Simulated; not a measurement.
## Sr2HI single point

Input file of the program:

```yaml
crystal:
  lattice:
    - [7.083389, 0.0, 0.0]
    - [0.0, 6.349418, 0.0]
    - [0.0, 0.0, 4.25687]
  atoms:
    - { symbol: I, position: [0.0, 0.2749, 0.0] }
    - { symbol: I, position: [0.5, 0.7251, 0.5] }
    - { symbol: Sr, position: [0.344, 0.4987, 0.0] }
    - { symbol: Sr, position: [0.844, 0.5013, 0.5] }
    - { symbol: Sr, position: [0.647, 0.9992, 0.0] }
    - { symbol: Sr, position: [0.147, 0.0008, 0.5] }
    - { symbol: H, position: [0.5166, 0.1998, 0.0] }
    - { symbol: H, position: [0.0166, 0.8002, 0.5] }
  symmetry: { tolerance: 0.0003 }
kpoints:
  mp_grid: { grid: [5, 6, 8], shift: [0, 0, 0] }
  band_path:
    path:
      - [0.0, 0.0, 0.0]
      - [0.0, 0.0, -0.5]
      - [0.0, -0.5, -0.5]
      - [0.0, -0.5, 0.0]
      - [0.0, 0.0, 0.0]
      - [-0.5, 0.0, 0.0]
      - [-0.5, 0.0, -0.5]
      - [-0.5, -0.5, -0.5]
      - [-0.5, -0.5, 0.0]
      - [-0.5, 0.0, 0.0]
      - [0.0, 0.0, -0.5]
    npoints: 7
magnetization:
  spin_polarized: false
scf:
  occupations: { method: fermi_dirac }
  lower_state_search: "off"
  max_iter: 200
hamiltonian:
  pseudopotentials: { kind: paw }
  xc: r2scan
basis:
  ecutwfc: 500
  fft_grid_basis: typed
output:
  forces: true
  stress: true
  eigenvalues: true
  bader: true
  populations: true
  elf: true
  write_potential: true
  volumetric_format: npy
  dos:
    e_range: [-12, 8]
    de: 0.05
    projected: { site_lists: { H: [H], I: [I], Sr: [Sr] } }
checkpoint:
  read: saved_state
```

Command:

```sh
dft run input.yaml --threads 1 --pin off --max-ram 2560MiB --backend cpu --events-out ev --progress --plain --runs-dir out
```

The saved state is an earlier solution for the same cell, perhaps on another mesh. 

Output (shortened):

```
Pseudopotentials: kind: paw
Pseudopotential: I, paw, valence charge 17, recommended cutoff 500 eV (meta_gga), I.paw
Pseudopotential: Sr, paw, valence charge 10, recommended cutoff 500 eV (meta_gga), Sr.paw
Pseudopotential: H, paw, valence charge 1, recommended cutoff 500 eV (meta_gga), H.paw
Functional definition: r2SCAN
  exchange = r2scan_x(k0 = k0, k1 = k1, a1 = a1)
  correlation = r2scan_c
Crystal: 8 atoms, lattice volume = 191.454 Å³
Basis set: ecut = 500 eV, 4861 PW (Γ), exchange–correlation on 216×192×128 points (64 copies of the dense FFT grid, shifted against one another)
Bands: 46, of which v1, the nominal top of the filled ones, is band 38 counted from 1 (37 counted from 0)
Symmetry: 4 space group operations
Space group: Pmn21 (ITA 31), of the structure as read, at distance tolerance 1.7e-3 Å
k-points: 60 of 240 (time reversal used)
Initial density: read from a saved state, or passed on in memory by an earlier SCF of this step, an earlier step, the calling program or the single point that the run made first
Functional: x = r2scan, c = r2scan; τ floored in thin density (d = 2e-4 eV/Å³)
Free energy (F): -29305.5220 eV
Harris-Foulkes:  -29305.5220 eV  (|F-HF|=2.98e-9)
Internal energy: -29305.3519 eV  (E = F + TS)
E sigma→0 (E₀):  -29305.4370 eV
Entropy (-TS):   -0.1701 eV (-21.268 meV/atom)
Fermi energy:    10.5505 eV
--- Per-component energies (eV) ---
  E_band       = -1071.2045
  E_kinetic    = 1435.4967
  E_local      = -6864.0128  (includes V_loc(G=0)·N_el)
  E_nonlocal   = 629.9428
  E_hartree    = 2866.3489
  E_xc         = -929.2020
  E_vxc        = -1035.8814  (∫ρ·V_xc dr)
  E_paw        = -20542.9990  (= ΣΔE_a)
  E_vpaw       = -1024.3876  (= ΣTr[D̂ρ^β])
  E_aug_tail   = -0.0010  (compensation charges beyond the density's cutoff)
  E_vtau       = 54.9455  (kinetic-family band-sum trace: ∫τ·v_τ [+ j·A + Jᵃ·Aᵃ] dr)
  E_ewald      = -5900.4873
  E_core_change = -0.4380  (= ΣΔE_core)
  E_smearing   = -0.1701  (= −TS)
--- Forces (eV/Å), atoms counted from 1 ---
  atom   1  I     -0.4159    -1.6897     0.0000
  atom   2  I     -0.4159     1.6897     0.0000
  atom   3  Sr    -0.3683    -1.3559     0.0000
  atom   4  Sr    -0.3683     1.3559     0.0000
  atom   5  Sr     5.2033    -5.2736     0.0000
  atom   6  Sr     5.2033     5.2736     0.0000
  atom   7  H     -4.4191     6.1541     0.0000
  atom   8  H     -4.4191    -6.1541     0.0000
--- Stress (GPa, compression-positive) ---
       24.2156       0.0000       0.0000
        0.0000      29.8774       0.0000
        0.0000       0.0000      20.9788
  P = ⅓ Tr σ = 25.0239 GPa (250.239 kbar)
--- Löwdin populations: 8 sites ---
  site symbol       q [e]
     0      I     17.4886
     1      I     17.4886
     2     Sr      8.4605
     3     Sr      8.4605
     4     Sr      8.4576
     5     Sr      8.4576
     6      H      1.6150
     7      H      1.6150
  spilling = 0.0521 (of n_electrons = 76.0000)
--- Bader charges: 8 sites ---
  site symbol  charge [e]  shift [e]
     0      I     -1.4051     0.0002
     1      I     -1.4051     0.0002
     2     Sr      1.1229     0.0002
     3     Sr      1.1229     0.0002
     4     Sr      1.1022     0.0002
     5     Sr      1.1022     0.0002
     6      H     -0.8201     0.0002
     7      H     -0.8201     0.0002
```

Origin: a known structure type with other elements, at an estimated volume, so it need not be a known compound. Caveats: atoms or cell far from equilibrium.

Run time, from a saved density: 2.2 min on 1 thread of Intel(R) Xeon(R) 6975P-C (Granite Rapids) (shared host), peak memory 1.1 GiB.
